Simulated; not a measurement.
# Structures of NaCl3: which is lowest?

Plane-wave DFT with scalar-relativistic PAW potentials, cutoff 420 eV, Γ-centred meshes chosen by cell and gap, Gaussian smearing with energies taken to zero width. Every cell was relaxed (cell and atoms) in a run of its own, within the symmetry of its start. Functional: PBE.

Relaxed structures (starts from databases or built by putting these elements on another compound's sites):
A. R-3m, 4 atoms in the computed cell, a = 5.785 Å, c = 13.571 Å; sites (symmetry × multiplicity) Na -3m × 3, Cl .2/m × 9; start: built
B. P6_3/mcm, 8 atoms in the computed cell, a = 5.437 Å, c = 7.802 Å; sites (symmetry × multiplicity) Na -3.m × 2, Cl m2m × 6; start: built
C. P6_3/mmc, 8 atoms in the computed cell, a = 5.757 Å, c = 7.319 Å; sites (symmetry × multiplicity) Na -6m2 × 2, Cl mm2 × 6; start: built

Problem. Rank them by energy. Could pressure change the order?

Solution.
```tsv
structure	group	E − E(lowest) (meV/atom)	V (Å³/atom)	gap on mesh (eV)
A	R-3m	0.0	32.77	0.00
B	P6_3/mcm	10.1	24.97	0.00
C	P6_3/mmc	15.2	26.26	0.00
```

A is lowest, 10 meV/atom under B. B is denser by 7.81 Å³/atom, so pressure favours it: ΔE/ΔV, with ΔE in eV and 1 eV/Å³ = 160.2 GPa, gives about 0.2 GPa for equal enthalpy if both cells were rigid, a rough figure since the two compress differently. Other structures may lie lower than all of these, and vibrations aren't counted.

Spin polarisation was left out, and a magnetic state may lie lower.

Run times: 3 timed runs behind this (PBE cell relaxation; inputs of 4 to 8 atoms) needed 2 to 6.3 min of wall time each, on one thread of Intel Xeon Platinum 8259CL (Skylake/Cascade Lake). Launch command: `dft run input.yaml --threads 1 --pin off --max-ram 2560MiB --backend cpu --events-out ev --progress --plain --runs-dir out`. The hosts were shared, and the program was a development build.
